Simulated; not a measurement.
# Sb started on a K site and Sb started on a K site, 7.65 Å apart on the ideal sites in rocksalt KCl, 64 atoms, charge 0

Theory: DFT, PBEsol, PAW, plane waves.

Command:

```sh
dft run in.yaml --threads 8 --pin off --max-ram 118750MiB --runs-dir r --events-out ev --progress --plain --backend cuda --devices 0,
```

The input less its lattice and atoms:

```yaml
crystal:
  symmetry: { detect: false }
kpoints:
  mp_grid: { grid: [1, 1, 1], shift: [0.25, 0.25, 0.25] }
hamiltonian:
  xc: pbesol
scf:
  occupations: { method: fermi_dirac, width: 0.01 }
relax:
  f_tol: 0.03
  max_steps: 80
  escape_saddle: false
  adjacent_minimum: "off"
output:
  forces: true
  eigenvalues: true
  populations: true
```

Start:

```xyz
64
Lattice="12.4873 0.0000 0.0000 0.0000 12.4873 0.0000 0.0000 0.0000 12.4873" Properties=species:S:1:pos:R:3 pbc="T T T"
Cl    3.1386    0.0391    0.0046
Cl    3.1369   12.4376    6.2198
Cl    3.0970    6.2611    0.0479
Cl    3.1032    6.2406    6.2217
Cl    9.3811   12.4850   12.4642
Cl    9.4003    0.0405    6.2477
Cl    9.3678    6.2311   12.4812
Cl    9.3380    6.2725    6.2286
Cl    0.0071    3.1305    0.0025
Cl   12.4686    3.1448    6.2246
Cl    0.0460    9.3688    0.0127
Cl    0.0314    9.3502    6.2498
Cl    6.2338    3.1478   12.4615
Cl    6.2555    3.0966    6.2468
Cl    6.2380    9.3612   12.4789
Cl    6.2274    9.3930    6.2577
Cl   12.4869    0.0127    3.1223
Cl   12.4705   12.4862    9.3485
Cl    0.0162    6.2500    3.1174
Cl    0.0215    6.2144    9.3592
Cl    6.2338    0.0316    3.0919
Cl    6.2490   12.4514    9.3826
Cl    6.2712    6.2354    3.1237
Cl    6.2602    6.1973    9.3691
Cl    3.1154    3.1200    3.0888
Cl    3.0896    3.1473    9.3903
Cl    3.1013    9.3390    3.1267
Cl    3.1183    9.3640    9.3910
Cl    9.3719    3.1265    3.1183
Cl    9.3376    3.1152    9.3561
Cl    9.4006    9.3464    3.1094
Cl    9.3241    9.3779    9.3434
K     0.0016    0.0248   12.4718
K     0.0195   12.4807    6.2535
K    12.4773    6.2478    0.0519
K    12.4706    6.2235    6.2710
K     6.2649   12.4799    0.0316
K     6.2573    0.0226    6.2603
K     6.2178    6.2180    0.0108
K     3.1244    3.1021    6.2428
K     3.1666    9.3327    0.0195
K     3.0838    9.3391    6.2422
K     9.3755    3.1278    0.0154
K     9.3674    3.1091    6.2203
K     9.3778    9.3732   12.4794
K     9.3748    9.3489    6.2742
K     3.1113   12.4743    3.1087
K     3.0981   12.4852    9.3956
K     3.1366    6.2384    3.1000
K     3.1271    6.2390    9.3697
K     9.3148   12.4852    3.1127
K     9.3463   12.4778    9.3424
K     9.3465    6.2498    3.1089
K     9.3586    6.2232    9.3506
K    12.4672    3.1283    3.1041
K     0.0155    3.1069    9.3275
K    12.4353    9.3524    3.1429
K     0.0292    9.3544    9.3744
K     6.2248    3.1321    3.1143
K     6.2357    3.1093    9.3447
K     6.2330    9.3778    3.1088
K     6.2173    9.3738    9.3740
Sb    6.2556    6.2854    6.2256
Sb    3.0524    3.1519   12.4644
```

Steps:

| step | energy less the first (eV) | largest force component (eV/Å) |
| --- | --- | --- |
| start | 0.000 | 0.211 |
| 1 | -0.107 | 0.184 |
| 2 | -0.238 | 0.517 |
| 3 | -0.584 | 0.560 |
| 4 | -0.992 | 0.392 |
| 5 | -1.108 | 0.246 |
| 6 | -1.210 | 0.385 |
| 7 | -1.318 | 0.275 |
| 8 | -1.335 | 0.581 |
| 9 | -1.408 | 0.156 |
| 10 | -1.477 | 0.092 |
| 11 | -1.525 | 0.118 |
| 12 | -1.528 | 0.112 |
| 13 | -1.541 | 0.030 |
| 14 | -1.543 | 0.016 |

A structure on the way, about -0.24 eV from the start:

```
Cl K Sb
1.0
    12.48727    0.00000    0.00000
     0.00000   12.48727    0.00000
     0.00000    0.00000   12.48727
Cl K Sb
32 30 2
Direct
  0.25168 0.99351 0.99999
  0.24831 0.00363 0.50041
  0.24822 0.51051 0.00016
  0.25009 0.50165 0.50089
  0.75129 0.99976 0.00080
  0.74951 0.99779 0.49978
  0.74882 0.50005 0.99995
  0.74558 0.49808 0.49961
  0.99612 0.25185 0.00121
  0.00172 0.25073 0.50121
  0.99779 0.75142 0.99887
  0.99812 0.74989 0.50002
  0.50782 0.24739 0.00057
  0.50015 0.23207 0.50026
  0.49903 0.74827 0.00037
  0.49893 0.76183 0.49852
  0.00096 0.00046 0.25031
  0.00180 0.00087 0.75043
  0.99809 0.49989 0.25030
  0.99780 0.50101 0.74871
  0.50148 0.99829 0.24931
  0.50045 0.99929 0.74968
  0.49875 0.49954 0.24961
  0.49716 0.49866 0.75099
  0.24978 0.25105 0.24428
  0.25119 0.24964 0.75251
  0.25069 0.75147 0.24930
  0.24929 0.74984 0.74940
  0.75042 0.24989 0.24906
  0.75182 0.24982 0.74989
  0.74952 0.75008 0.24971
  0.75069 0.74876 0.75000
  0.00207 0.00108 0.00094
  0.99883 0.99999 0.49972
  0.99958 0.50158 0.99909
  0.99875 0.50060 0.49925
  0.50025 0.99955 0.99884
  0.49887 0.99678 0.49973
  0.49759 0.49697 0.99961
  0.25386 0.25251 0.49823
  0.24794 0.75273 0.99950
  0.25126 0.75247 0.49908
  0.75046 0.24970 0.99893
  0.74789 0.24777 0.49977
  0.74863 0.74980 0.99949
  0.74616 0.74900 0.49980
  0.25082 0.00074 0.24908
  0.25190 0.99935 0.75113
  0.24902 0.50147 0.25021
  0.24911 0.50024 0.75113
  0.75161 0.99985 0.25061
  0.75078 0.99957 0.75037
  0.74787 0.49977 0.25016
  0.74673 0.49927 0.75008
  0.00029 0.24981 0.25039
  0.00012 0.25095 0.75234
  0.00066 0.75077 0.24908
  0.99948 0.75069 0.75008
  0.49999 0.24889 0.25108
  0.50172 0.24905 0.74980
  0.49972 0.74887 0.25193
  0.50001 0.74874 0.74747
  0.49825 0.49740 0.50124
  0.25216 0.25098 0.99754
```

End:

```xyz
64
Lattice="12.4873 0.0000 0.0000 0.0000 12.4873 0.0000 0.0000 0.0000 12.4873" Properties=species:S:1:pos:R:3 pbc="T T T"
Cl    2.9741   12.1556    0.1139
Cl    3.1659    0.1003    6.2660
Cl    2.8012    6.6031    0.3618
Cl    3.1160    6.2401    6.4677
Cl    9.3357    0.0442   12.4651
Cl    9.5148   12.4762    6.2356
Cl    9.1324    6.1715    0.1146
Cl    8.7119    6.1662    6.4248
Cl    0.6476    3.1974   12.3081
Cl    0.2279    3.1926    6.1294
Cl   12.3328    9.3734    0.0012
Cl    0.0244    9.3186    6.2603
Cl    6.2449    3.1252   12.2652
Cl    6.5582    2.7588    5.8855
Cl    6.1933    9.2632   12.4525
Cl    6.3837    9.6924    6.1134
Cl    0.0040    0.0545    3.1153
Cl    0.0064    0.0285    9.3535
Cl   12.3317    6.2195    3.2762
Cl   12.3673    6.2181    9.4207
Cl    6.2602   12.4764    2.9875
Cl    6.2532    0.0334    9.3376
Cl    6.0450    6.1555    3.8173
Cl    6.1108    6.2279    9.4079
Cl    3.3146    3.2152    2.4322
Cl    3.2509    3.1274    9.3288
Cl    3.0994    9.3804    3.2473
Cl    3.1069    9.3230    9.3843
Cl    9.5145    3.1470    2.9696
Cl    9.4804    3.1421    9.3099
Cl    9.3549    9.3109    3.1215
Cl    9.3533    9.3330    9.3703
K     0.0119    0.0005   12.4779
K     0.0992   12.4773    6.2298
K    12.3329    6.2906    0.1072
K    12.4816    6.2659    6.3448
K     6.0555   12.4595   12.4144
K     6.2934   12.4780    6.2013
K     5.8686    6.1816    0.0558
K     3.4922    3.1835    6.1902
K     3.0662    9.3699    0.0331
K     3.3028    9.3912    6.3075
K     9.3661    3.0976   12.3866
K     9.5144    3.0726    6.1377
K     9.2600    9.3735    0.0066
K     9.3472    9.3630    6.2461
K     3.1544    0.0073    3.0881
K     3.1390    0.0030    9.5231
K     2.9833    6.3047    3.2822
K     2.9793    6.2067    9.7682
K     9.3572   12.4619    3.1214
K     9.3641   12.4606    9.3364
K     9.1984    6.2346    3.2569
K     9.2623    6.2555    9.4822
K     0.1605    3.1315    2.9873
K     0.0980    3.1056    9.2506
K     0.0018    9.3913    3.1155
K    12.4822    9.3870    9.3897
K     6.3760    3.0642    2.9644
K     6.3813    3.1507    8.9665
K     6.2046    9.3621    3.1404
K     6.2213    9.3505    9.1956
Sb    5.8933    6.1862    6.6309
Sb    3.4683    3.1771   12.1064
```

The calculation finished and met its thresholds.

Time: 34 s of wall time on one NVIDIA GB300 with 8 processor threads, on a host shared with other runs; peak host memory 2.1 GiB.

Task: How much energy did the relaxation gain, and which atom moved most?

Result: 1.54 eV in 14 steps, from a start with small random displacements; atom 23 (Cl) moved 0.73 Å, the median atom 0.16 Å (drift of the whole cell removed).

The one k point has no symmetry partners, which can distort the end along one axis.
